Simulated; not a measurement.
Ta₂TiSi₃: competing structures

Level of theory: DFT PBE, scalar-relativistic, plane waves, PAW. Settings: cutoff 420 eV, Γ-centred meshes spaced at most about 0.3 Å⁻¹, and about 0.25 Å⁻¹ or finer for metals (2π included), Gaussian smearing. No spin polarisation.

The zero of energy is the elements' standard structures at the same level; no fitted shifts are applied.

Temperature and zero-point effects are left out. Only the structures computed here compete, so a lower one can exist. The k mesh leaves some 4 meV/atom of noise in the energy of each metallic cell. These runs have no spin–orbit coupling, which can matter for Ta.

Invented guesses were relaxed alike, and ends that match in structure were merged. ΔE counts from the first row. Coordination counts Si atoms around Ta and Ti (those within 1.25 times the shortest such distance or 1.15 times the sum of covalent radii, 1.27 where that leaves under three; a plus sign parts nearer from farther groups; the shortest distance is added where it exceeds 1.18 times the sum of covalent radii). The ends were matched against large subsets of the Crystallography Open Database and the Materials Project, so a missing match doesn't prove that a structure is unreported.

```json
{"#": "1", "reached from": "Ti2CuSb3 type (P-4m2)", "type and space group": "P-4m2 (No. 115)", "atoms": "6", "Å³/atom": "15.2", "coordination": "Ta 5, Ti 8", "ΔE (meV/atom)": "0", "gap on mesh (eV)": "0.00", "in databases": "no match", "checks": "imaginary modes on a 2×2×1 q mesh (to 141i cm⁻¹)"}
{"#": "2", "reached from": "YB2Ir3 type (P6/mmm)", "type and space group": "P6/mmm (No. 191)", "atoms": "6", "Å³/atom": "16.6", "coordination": "Ta 6, Ti 12 from 3.4 Å", "ΔE (meV/atom)": "381", "gap on mesh (eV)": "0.00", "in databases": "no match", "checks": "-"}
{"#": "3", "reached from": "random cell", "type and space group": "P4/mmm (No. 123)", "atoms": "6", "Å³/atom": "24.0", "coordination": "Ta 4, Ti 2", "ΔE (meV/atom)": "2244", "gap on mesh (eV)": "0.00", "in databases": "no match", "checks": "-"}
{"#": "4", "reached from": "random cell", "type and space group": "P6/mmm (No. 191)", "atoms": "6", "Å³/atom": "25.1", "coordination": "Ta 1+6, Ti 6", "ΔE (meV/atom)": "2251", "gap on mesh (eV)": "0.00", "in databases": "no match", "checks": "-"}
```

The lowest: Space group P-4m2 (No. 115), tetragonal, a = 3.512 Å, c = 7.405 Å. Ti is surrounded by 8 Si at 2.48–2.62 Å and 4 Ta at 3.30 Å; around Ta lie 5 Si at 2.63–2.67 Å, 4 Ta at 3.08 Å, 2 Si at 3.30 Å and 2 Ti at 3.30 Å; Si on a site of symmetry 2mm is surrounded by 2 Si at 2.62 Å, 2 Ti at 2.62 Å and 5 Ta at 2.63–2.67 Å; around Si on a site of symmetry -4m2 lie 4 Ti at 2.48 Å and 4 Si at 2.62 Å. Its energy over the elements is −0.54 eV/atom. Whether it is stable depends on the other phases of the system, which aren't compared here. An observed structure of this formula, if there is one, may be missing.

```yaml
crystal:
  lattice:
    - [3.51201, 0.00000, 0.00000]
    - [0.00000, 3.51201, 0.00000]
    - [0.00000, 0.00000, 7.40544]
  atoms:
    - { symbol: Ti, position: [0.00000, 0.00000, 0.00000] }
    - { symbol: Ta, position: [0.00000, 0.50000, 0.62252] }
    - { symbol: Ta, position: [0.50000, 0.00000, 0.37748] }
    - { symbol: Si, position: [0.00000, 0.50000, 0.26182] }
    - { symbol: Si, position: [0.50000, 0.00000, 0.73818] }
    - { symbol: Si, position: [0.50000, 0.50000, 0.00000] }
```

The second: Space group P6/mmm (No. 191), hexagonal, a = 5.173 Å, c = 4.305 Å. Ti has 6 Ta at 2.99 Å and 12 Si at 3.36 Å; Ta has 6 Si at 2.62 Å, 3 Ti at 2.99 Å and 3 Ta at 2.99 Å; Si is surrounded by 4 Si at 2.59 Å, 4 Ta at 2.62 Å and 4 Ti at 3.36 Å. Counting Si atoms around Ta and Ti, the first has Ta 5, Ti 8 and the second has Ta 6, Ti 12 from 3.4 Å. Shaken at random and relaxed again, row 1 came back. Cells without such a test can be saddle points. Some candidate types were left out of the draw beforehand, so a known form may be missing.
